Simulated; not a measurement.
Set up this calculation, as the native input.

| Quantity | Value |
| --- | --- |
| Task | relaxation of cell and atoms |
| Functional | PBEsol |
| Potentials or basis | built-in PAW |
| Cutoff | 420 eV (not typed: the program's choice for these potentials) |
| k mesh | 9 × 9 × 9 |
| Occupations | fermi-dirac, width 0.05 eV |
| Spin | no spin polarisation |
| Target pressure | 2 GPa |
| Target pressure (GPa) | 2 |

The system is PtRh.

```
Rh Pt
1.0
     0.00000    2.58333    2.58333
     2.58333    0.00000    2.58333
     2.58333    2.58333    0.00000
Rh Pt
1 1
Direct
  0.50000 0.50000 0.50000
  0.00000 0.00000 0.00000
```

The cell was built by a generator and needn't be a form met in nature.

These files were run (other wordings do the same):

input.yaml

```yaml
crystal:
  lattice:
    - [0.0, 2.58333, 2.58333]
    - [2.58333, 0.0, 2.58333]
    - [2.58333, 2.58333, 0.0]
  atoms:
    - { symbol: Rh, position: [0.5, 0.5, 0.5] }
    - { symbol: Pt, position: [0.0, 0.0, 0.0] }
hamiltonian:
  xc: pbesol
  pseudopotentials: { kind: paw }
kpoints:
  mp_grid: { grid: [9, 9, 9] }
scf:
  occupations: { method: fermi_dirac, width: 0.05 }
output:
  forces: true
  stress: true
  eigenvalues: true
relax:
  f_tol: 0.01
  max_steps: 40
  cell: { stress_tol: 0.05, p_target: 2.0 }
```

Potentials or basis: built-in PAW.

Launch:

```console
$ dft run input.yaml --threads 2 --pin off --max-ram 5632MiB --backend cpu --events-out ev --progress --plain --runs-dir out
```

It gave:

```json
{"Relaxed volume": "16.38 Å³/atom", "Relaxed cell": "a = 3.592 Å, b = 3.592 Å, c = 3.592 Å, α = 60.00°, β = 60.00°, γ = 60.00°", "Space group after relaxing (to 0.05 Å)": "Fm-3m (No. 225)", "Energy change on relaxing (the enthalpy is what falls)": "-17.6 meV/atom", "Ionic steps": "5", "Pressure after relaxing": "2.0 GPa", "Band gap on the k mesh": "none (metal or under the smearing width)"}
```

Caveat: the plane-wave basis is chosen anew once the cell has moved, so the energies of steps on either side of that aren't comparable; the PAW data sets come from PBE, with cores solved anew for the run's functional, which leaves a small shift of forces and pressure.

Wall time 4.6 s on 2 threads of Arm Neoverse V2, with other jobs on the host, peak memory 0.32 GiB.
